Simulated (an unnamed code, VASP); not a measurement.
ZrB3 in VASP and in the unnamed code

```
CELL_PARAMETERS angstrom
4.19706 0.00000 0.00000
0.00000 4.19706 0.00000
0.00000 0.00000 4.19706
ATOMIC_POSITIONS crystal
Zr 0.00000 0.00000 0.00000
Zr 0.50000 0.50000 0.50000
B 0.00000 0.50000 0.25000
B 0.00000 0.50000 0.75000
B 0.25000 0.00000 0.50000
B 0.75000 0.00000 0.50000
B 0.50000 0.75000 0.00000
B 0.50000 0.25000 0.00000
```

Alike in both runs: task relaxation of cell and atoms; functional r2SCAN; k mesh 4 × 4 × 4; occupations gaussian, width 0.1 eV; no spin polarisation.

```csv
,VASP,unnamed code
version,VASP 6.6.1,unnamed code
potentials or method,"VASP PAW PBE potentials, release 64 (Zr_sv, B)","scalar-relativistic, plane waves, PAW"
plane-wave cutoff (eV),600,500
valence electrons in the cell,42,42
```

VASP gave:

```
gap on the k mesh at the Fermi level, each at its own relaxed structure (eV) : none
relaxed volume (Å³/atom)                                                     : 10.63
relaxed cell length with the largest relative difference (Å)                 : 4.397
energy change over the relaxation (meV/atom)                                 : -116
```

**Question.** Estimate the unnamed code's values.

**Answer.** gap on the k mesh at the Fermi level, each at its own relaxed structure (eV): none; relaxed volume (Å³/atom): 10.60; relaxed cell length with the largest relative difference (Å): 4.393; energy change over the relaxation (meV/atom): -115.

A gap of «none» marks a metal or a gap that the smearing closes.

Caveats: the k mesh is coarse (spacing up to 0.37 Å⁻¹), so the values aren't converged; the volume moved by over 15 %; the PAW data sets were made with another functional, which shifts forces and pressure a little (VASP).

Cost of the runs:

- unnamed code: 30 s of wall time on 1 thread (processor not recorded), started by `dft run input.yaml --threads 1 --pin off --max-ram 2560MiB --backend cpu --events-out ev --progress --plain --runs-dir out`.

Each run was timed once on a shared host, so it is rough. The unnamed code's time covers its whole relaxation, of 3 steps. The unnamed code was a development build.
